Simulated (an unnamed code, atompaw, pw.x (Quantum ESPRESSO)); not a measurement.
**C: does the PAW (atompaw) potential hold in the solid?**

C (Z = 6), PAW, made with atompaw 4.2.0.5 (LDA (PW92), scalar-relativistic). Core [He], reference 2s2 2p2. Waves: 2s (bound): rc 2.55 bohr; 2s channel at -0.3 Ry: rc 1.40 bohr; 2p (bound): rc 2.55 bohr; 2p channel at 0.7 Ry: rc 2.55 bohr; 3d channel at 0.05 Ry: rc 1.90 bohr; 3d channel at 2.4 Ry: rc 1.90 bohr. Local part: bessel scheme, radius 2.25 bohr. Core correction: smooth core density matched at 2.55 bohr. Augmentation charge: sinc compensation charge, radius 2.40 bohr; PAW radius 2.55 bohr; waves and projectors: custom rrkj gramschmidtortho.

Crystal test: bcc C in pw.x 7.5, no spin, 18³ k-points, Fermi–Dirac smearing 0.01 Ry, cutoffs 40/400 Ry. The reference is all-electron LAPW (unnamed code) with the same functional, mesh and smearing; V0 and B0 come from Birch–Murnaghan fits to the pressures at five volumes. Errors are pseudo minus all-electron; Δ is the rms difference of the E(V) curves that follow from these fits, minima aligned, over ±6 % about the mean V0. Mesh and smearing are coarse, so the numbers serve the comparison and aren't converged zero-temperature values; the lattice is a test structure that the element need not adopt.

```json
{"V (Å³/atom)": "5.884", "P all-electron (GPa)": "18.18", "P pseudo (GPa)": "94.51"}
{"V (Å³/atom)": "6.039", "P all-electron (GPa)": "10.98", "P pseudo (GPa)": "75.54"}
{"V (Å³/atom)": "6.194", "P all-electron (GPa)": "4.60", "P pseudo (GPa)": "59.08"}
{"V (Å³/atom)": "6.349", "P all-electron (GPa)": "-1.05", "P pseudo (GPa)": "44.85"}
{"V (Å³/atom)": "6.504", "P all-electron (GPa)": "-6.05", "P pseudo (GPa)": "32.55"}
```

All-electron: a0 = 2.329 Å (V0 = 6.32 Å³/atom), B0 = 221.9 GPa.

Pseudopotential: mean pressure error (GPa): +55.97. The pressure does not cross zero within the volumes sampled, so no fit is given. The largest radius (2.55 bohr) exceeds half the bond length (1.89 bohr), so the spheres overlap, which is one possible source of error among others. This is a poor potential for the solid.

Task: At the middle volume, how do free energy and pressure move when the wave cutoff is lowered (ecutrho held at 400 Ry)?

Result:

```csv
cutoff (Ry),shift of F (meV/atom),shift of P (GPa)
18,+67.3,-10.47
24,+10.1,+0.21
32,+1.3,-0.21
```

The run at the middle volume (195 k-points, 6 iterations) took about 4.1 s on one core of a shared host (Intel(R) Xeon(R) Platinum 8375C CPU @ 2.90GHz, 128 threads, 992 GiB, load 66).
